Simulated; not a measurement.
**Energy, volume and coordination in GaS5**

Method: DFT PBE, scalar-relativistic, plane waves, PAW. All cells share a 420 eV cutoff and Γ-centred k meshes spaced about 0.3 Å⁻¹ or finer (0.25 for metals, 2π included). No spin polarisation.

Temperature and zero-point effects are left out. Rows are sorted by volume; energies count from the lowest form computed. Coordination counts S atoms around Ga (those within 1.25 times the shortest such distance or 1.15 times the sum of covalent radii).

```csv
row,form,source,atoms,coordination,V (Å³/atom),gap on mesh (eV),ΔE (meV/atom)
1,I-4,invented,6,Ga 4,19.9,0,0
2,P4/mmm,invented,6,Ga 6,20.0,0,3
3,I4/mmm,invented,6,Ga 6,20.4,0,70
4,P6/mmm,invented,6,Ga 2,21.2,0,95
5,I4/m,invented,6,Ga 4,22.2,0,?
6,P-3m1,invented,12,Ga 3,24.0,0,78
```

The cell of row 5:

```cif
data_structure
_symmetry_space_group_name_H-M 'I4/m'
_symmetry_Int_Tables_number 87
_cell_length_a 6.2757
_cell_length_b 6.2757
_cell_length_c 6.7654
_cell_angle_alpha 90.000
_cell_angle_beta 90.000
_cell_angle_gamma 90.000
_cell_volume 266.45
loop_
_atom_site_label
_atom_site_type_symbol
_atom_site_symmetry_multiplicity
_atom_site_Wyckoff_symbol
_atom_site_fract_x
_atom_site_fract_y
_atom_site_fract_z
_atom_site_occupancy
Ga1 Ga 2 a 0.00000 0.00000 0.00000 1
S1 S 8 h 0.37771 0.11066 0.50000 1
S2 S 2 b 0.00000 0.00000 0.50000 1
```

**Question.** Estimate the missing energy, and say where the row ranks.

**Answer.** 75 meV/atom, which puts it above row 3 and level, within the accuracy, with row 6. Counting S atoms around Ga, row 5 and the lowest form (row 1) both have Ga 4. Row 5 holds S–S pairs (shortest 2.07 Å); the lowest form (row 1) holds S–S units of three or more atoms (shortest 2.39 Å).

An observed structure of this formula, if there is one, may be missing.

For metals, differences of a few meV/atom aren't resolved. Weakly bound directions are ill-defined at this level, which has no dispersion term (I4/m, P-3m1, P6/mmm), and this can change margins and order among such cells. In I-4, P4/mmm, I4/mmm, I4/m, P6/mmm an odd number of electrons in the primitive cell allows no gap without spin; a larger cell or a magnetic state could open one. Cells relaxed within their symmetry can be saddle points. Some types were kept out of the candidates beforehand, so the set may lack a known form.

Timing: 13 of the runs behind this (1 unconverged or failed) lasted 26 s to 20 min of wall time each (median 47 s), on 1 to 3 threads of Intel Xeon Platinum 8488C (Sapphire Rapids). Of these: PBE cell relaxation (11 runs, 6 to 12 atoms), 26 s to 3.3 min each on one thread; PBE phonon run, 20 min on 3 threads. Launch command of the longest: `dft run input.yaml --threads 3 --pin off --max-ram 7680MiB --backend cpu --events-out ev --progress --plain --runs-dir out`. Each time covers all that its run computed. The hosts were shared with other jobs. The program was a development build.
